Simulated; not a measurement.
## Computed properties of As₂Te₃ (tetradymite sites, R-3m)

All numbers come from an electronic-structure code. Values at 0 K without nuclear motion; no magnetic order is allowed, and the phase may be a hypothetical one.

A 5-atom cell of As₂Te₃ built on the tetradymite structure (relaxed group R-3m), relaxed with r2SCAN+rVV10. It is trigonal, R-3m (No. 166); a = 4.044 Å, c = 29.928 Å in the conventional setting, 28.25 Å³ an atom. As has 6 Te at 2.83–2.97 Å; Te has 3 As at 2.83 Å; Te has 6 As at 2.97 Å.

```
As Te
1.0
     2.02175    1.16726    9.97607
    -2.02175    1.16726    9.97607
     0.00000   -2.33452    9.97607
As Te
2 3
Cartesian
  0.0000 0.0000 18.1125
  0.0000 0.0000 11.8157
  0.0000 0.0000 23.3890
  0.0000 0.0000 6.5392
  0.0000 0.0000 0.0000
```

Relaxed lattice by functional, symmetry kept:

| functional | k mesh | a (Å) | c (Å) | volume (Å³/atom) |
| --- | --- | --- | --- | --- |
| PBE-D3(BJ) | 6×6×6 | 4.044 | 28.640 | 27.04 |
| r2SCAN+rVV10 | 6×6×6 | 4.044 | 29.928 | 28.25 |

Band edges at fixed r2SCAN+rVV10 geometry:

| level | k mesh | gap (eV) | kind | edges | least direct gap (eV) |
| --- | --- | --- | --- | --- | --- |
| PBE+SOC | 8×8×8 | 0.14 | indirect | (0.312, 0.432, 0.432) → (0.318, 0.417, 0.417) | 0.15 |
| r2SCAN | 8×8×8 | 0.31 | indirect | (0.312, 0.432, 0.432) → (0.318, 0.417, 0.417) | 0.34 |
| HSE06 | 4×4×4 | 0.51 | indirect | (0.312, 0.432, 0.432) → (0.318, 0.417, 0.417) | 0.54 |
| PBE0 | 4×4×4 | 0.84 | indirect | (0.312, 0.432, 0.432) → (0.318, 0.417, 0.417) | 0.89 |

PBE+SOC: smearing of 0.02 eV; the others have fixed occupations.
Wave cutoffs: 420 eV, 500 eV (r2SCAN).
Points off the special ones are mesh points or PBE's searched band edges, reused at the other levels. PBE's own run along the path (0.37 eV) came before the search for the edges and missed one, so it isn't listed.

The HSE06 gap is indirect, 0.51 eV (k = (0.312, 0.432, 0.432) to k = (0.318, 0.417, 0.417)), below the direct gap of 0.54 eV at k = (0.318, 0.417, 0.417).

Direct and least gap lie within 0.04 eV at some levels, so the kind of gap isn't settled.

Only the levels marked +SOC include spin-orbit coupling.

Coordinates of k points refer to the reciprocal vectors of the primitive cell of the runs.

Cost: 7 timed runs behind this (inputs of 5 atoms) needed 12 s to 2.1 min of wall time each (median 48 s), on 2 threads of AMD EPYC 7R13 (Zen 3), plus one NVIDIA H100 GPU for 3 of the runs. Of these: PBE band structure, 12 s on 2 threads; r2SCAN single point, 18 s on 2 threads; PBE-D3(BJ) relaxation, 28 s on 2 threads; PBE0 single point, 70 s on one NVIDIA H100 GPU, with 2 threads; HSE06 single point, 1.7 min on one NVIDIA H100 GPU, with 2 threads; r2SCAN+rVV10 relaxation, 2.1 min on 2 threads. The times give a sense of scale, and aren't a controlled comparison. The hosts were shared with other jobs. The program was a development build.
